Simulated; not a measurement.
# Cr2PbO3: which spin order is lowest?

Theory: DFT PBE, scalar-relativistic, plane waves, PAW. All cells share a 420 eV cutoff and Γ-centred k meshes spaced about 0.3 Å⁻¹ or finer (0.25 for metals, 2π included). Collinear spin where magnetic atoms keep a moment.

The cell below was relaxed from parallel moments. Cell and atoms were then relaxed again from each of the other starts listed; signs follow the order of the atoms, and wave vectors are in units of this cell's reciprocal vectors.

```xyz
6
Lattice="3.8870 0.0000 0.0000 0.0000 3.8870 0.0000 0.0000 0.0000 5.9611" Properties=species:S:1:pos:R:3 pbc="T T T"
Cr    1.9435    1.9435    0.9192
Cr    0.0000    0.0000    0.2032
Pb    0.0000    0.0000    3.2178
O     1.9435    0.0000    0.4464
O     0.0000    1.9435    0.4464
O     1.9435    1.9435    2.7695
```

A. opposed moments in the cell: ↑ ↓ · · · ·
B. no spin polarisation
C. parallel moments

Problem. Rank the orders by energy.

Solution. A and C end in one state (opposed moments up to 2.4 μB), which is lowest, 217 meV/atom under the next.

```
start   ends with  ΔE (meV/atom)  largest site moment (μB)  net moment (μB/atom)  V (Å³/atom)  gap on mesh (eV)  group
    C     opposed              0                      2.38                  0.01        15.01              0.00   P4mm
    A     opposed              0                      2.38                  0.01        15.01              0.00   P4mm
    B  no moments            217                      0.00                  0.00        14.64              0.00   P4mm
```

Only these collinear orders were computed (2 further starts didn't finish or ended in doubt).

Spin–orbit coupling, which can matter for Pb, is left out. In such compounds of Cr a zero gap at this level may well be an artefact, since no Hubbard U is applied.

Run times: 3 of the runs behind this (PBE cell relaxation; inputs of 6 atoms) took 2.3 to 9.6 min of wall time each, on one thread of Arm Neoverse V1. Launch command: `dft run input.yaml --threads 1 --pin off --max-ram 2560MiB --backend cpu --events-out ev --progress --plain --runs-dir out`. The hosts were shared with other jobs. The program was a development build.
